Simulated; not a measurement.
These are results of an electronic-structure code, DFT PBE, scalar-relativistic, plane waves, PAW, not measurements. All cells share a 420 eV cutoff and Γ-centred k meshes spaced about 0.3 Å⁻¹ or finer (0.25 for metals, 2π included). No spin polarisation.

These are static total energies at zero pressure.

Two relaxed structures of Si6Sn:

A.

Space group Im-3m (No. 229). a = 6.695 Å, b = 6.695 Å, c = 6.695 Å, α = 90.00°, β = 90.00°, γ = 90.00°
```csv
atom,site,symmetry,x,y,z
Si,12d,-4m.2,0.2500,0.5000,0.0000
Sn,2a,m-3m,0.0000,0.0000,0.0000
```

B.

Space group Cmcm (No. 63). a = 3.856 Å, b = 11.015 Å, c = 12.786 Å, α = 90.00°, β = 90.00°, γ = 90.00°
```json
{"atom": "Si", "site": "8f", "symmetry": "m..", "x": "0.5000", "y": "0.0701", "z": "0.1577"}
{"atom": "Si", "site": "8f", "symmetry": "m..", "x": "0.0000", "y": "0.0300", "z": "0.9090"}
{"atom": "Si", "site": "8f", "symmetry": "m..", "x": "0.0000", "y": "0.2421", "z": "0.9432"}
{"atom": "Sn", "site": "4c", "symmetry": "m2m", "x": "0.5000", "y": "0.2071", "z": "0.7500"}
```

**Question.** Which form is favoured at zero pressure, and by what margin per atom?

**Answer.** B is lower, by 111 meV/atom. A has space group Im-3m (No. 229), 21.4 Å³/atom and no gap on its mesh; B has space group Cmcm (No. 63), 19.4 Å³/atom and no gap. Counting Si atoms around Sn (those within 1.25 times the shortest such distance or 1.15 times the sum of covalent radii, 1.27 where that leaves under three; the shortest distance is added where it exceeds 1.18 times the sum of covalent radii), A has Sn 24 from 3.7 Å and B has Sn 14 from 3.2 Å. The denser one is the lower, and pressure would at first widen the difference. Even the lower one lies +0.21 eV/atom against the reference forms of the elements (uncorrected), so neither is stable at this level. In A, Si has 4 Si at 2.37 Å, 2 Si at 3.35 Å and 4 Sn at 3.74 Å; Sn has 24 Si at 3.74 Å (long against covalent radii, as for large ions). In B, Si on its first site has 4 Si at 2.36–2.44 Å and 3 Sn at 3.27–3.34 Å; around Si on its second site lie 4 Si at 2.38–2.42 Å and 2 Sn at 3.41 Å; Sn is surrounded by 14 Si at 3.16–3.41 Å; 1 more site not described. Both come from trial cells of a structure search.

With atoms moved at random, B came back. A had no clear such test and can be a saddle point.

Time and hardware: of two of the runs behind this (PBE cell relaxation; inputs of 7 to 14 atoms), the shorter took 62 s of wall time and the longer 11 min, on one thread of AMD EPYC (Zen 3). Launch command: `dft run input.yaml --threads 1 --pin off --max-ram 2560MiB --backend cpu --events-out ev --progress --plain --runs-dir out`. The hosts were shared, and the program was a development build.
